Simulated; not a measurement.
**Dy3I2: competing structures**

Theory: DFT PBE, scalar-relativistic, plane waves, PAW, and for the lanthanide a 4f-in-core norm-conserving potential. Settings: cutoff 630 eV, Γ-centred meshes spaced at most about 0.3 Å⁻¹, and about 0.25 Å⁻¹ or finer for metals (2π included), Gaussian smearing. No spin polarisation.

Formation energies are uncorrected and refer to the elements' standard structures at the same level.

All energies are static (0 K, no zero-point motion). The comparison covers the computed candidates alone. These runs have no spin–orbit coupling, which can matter for I. In R32, P4/mmm, Pm-3m, P6/mmm an odd number of valence electrons (the lanthanide is held trivalent, its 4f shell in the core) allows no gap without spin; another valence of the lanthanide, a larger cell or a magnetic state could open one. The reference form of I is held partly by dispersion forces, which this level lacks.

Invented guesses were relaxed alike, and ends that match in structure were merged. ΔE counts from the first row. Coordination counts I atoms around Dy (those within 1.25 times the shortest such distance or 1.15 times the sum of covalent radii, 1.27 where that leaves under three; a plus sign parts nearer from farther groups; the shortest distance is added where it exceeds 1.18 times the sum of covalent radii; a slash parts the counts of unlike sites). The ends were matched against large subsets of the Crystallography Open Database and the Materials Project, so a missing match doesn't prove that a structure is unreported.

```json
{"#": "1", "reached from": "Ni3S2 type (R32)", "type and space group": "R32 (No. 155)", "atoms": "5", "Å³/atom": "32.8", "coordination": "Dy 4", "ΔE (meV/atom)": "0", "gap on mesh (eV)": "0.00", "in databases": "no match"}
{"#": "2", "reached from": "random cell", "type and space group": "P4/mmm (No. 123)", "atoms": "5", "Å³/atom": "34.5", "coordination": "Dy 4", "ΔE (meV/atom)": "352", "gap on mesh (eV)": "0.00", "in databases": "no match"}
{"#": "3", "reached from": "Tl2F3 type (Pm-3m)", "type and space group": "Pm-3m (No. 221)", "atoms": "5", "Å³/atom": "36.6", "coordination": "Dy 2+4", "ΔE (meV/atom)": "716", "gap on mesh (eV)": "0.00", "in databases": "no match"}
{"#": "4", "reached from": "random cell", "type and space group": "P6/mmm (No. 191)", "atoms": "5", "Å³/atom": "51.9", "coordination": "Dy 6/6 from 4.5 Å", "ΔE (meV/atom)": "996", "gap on mesh (eV)": "0.00", "in databases": "no match"}
```

The lowest: Space group R32 (No. 155), trigonal, a = 6.368 Å, c = 14.022 Å. Dy has 4 I at 3.16–3.17 Å and 6 Dy at 3.62–3.80 Å; around I lie 6 Dy at 3.16–3.17 Å and 3 I at 3.68 Å. Its energy over the elements is −0.38 eV/atom. It lies below the elements, which doesn't yet make it stable against other compounds or structures. An observed structure of this formula, if there is one, may be missing.

```cif
data_structure
_symmetry_space_group_name_H-M 'R32:H'
_symmetry_Int_Tables_number 155
_cell_length_a 6.3682
_cell_length_b 6.3682
_cell_length_c 14.0217
_cell_angle_alpha 90.000
_cell_angle_beta 90.000
_cell_angle_gamma 120.000
_cell_volume 492.45
loop_
_atom_site_label
_atom_site_type_symbol
_atom_site_symmetry_multiplicity
_atom_site_Wyckoff_symbol
_atom_site_fract_x
_atom_site_fract_y
_atom_site_fract_z
_atom_site_occupancy
Dy1 Dy 9 e 0.33333 0.32238 0.16667 1
I1 I 6 c 0.33333 0.66667 0.00290 1
```

The second: Space group P4/mmm (No. 123), tetragonal, a = 4.153 Å, c = 10.014 Å. Around Dy on a site of symmetry 4mm lie 2 Dy at 3.33–3.36 Å and 4 I at 3.38 Å; Dy on a site of symmetry 4/mmm is surrounded by 4 I at 2.94 Å and 2 Dy at 3.33 Å; around I on its first site lie 8 Dy at 3.38 Å; around I on its second site lie 4 Dy at 2.94 Å. Counting I atoms around Dy, the first and the second both have Dy 4. Cells relaxed within their symmetry can be saddle points.

```yaml
crystal:
  lattice:
    - [4.15252, 0.00000, 0.00000]
    - [0.00000, 4.15252, 0.00000]
    - [0.00000, 0.00000, 10.01432]
  atoms:
    - { symbol: Dy, position: [0.50000, 0.50000, 0.66783] }
    - { symbol: Dy, position: [0.50000, 0.50000, 0.33217] }
    - { symbol: Dy, position: [0.50000, 0.50000, 0.00000] }
    - { symbol: I, position: [0.00000, 0.00000, 0.50000] }
    - { symbol: I, position: [0.00000, 0.00000, 0.00000] }
```

Some types were kept out of the candidates beforehand, so the set may lack a known form.

The lanthanide is trivalent by construction, without f bands, f moments or other valences. The reference runs of the other elements, and any phases without the lanthanide, used 420 eV, which shifts energies against them by under 10 meV/atom. The lanthanide's reference is the lowest of its hcp, dhcp and fcc cells.
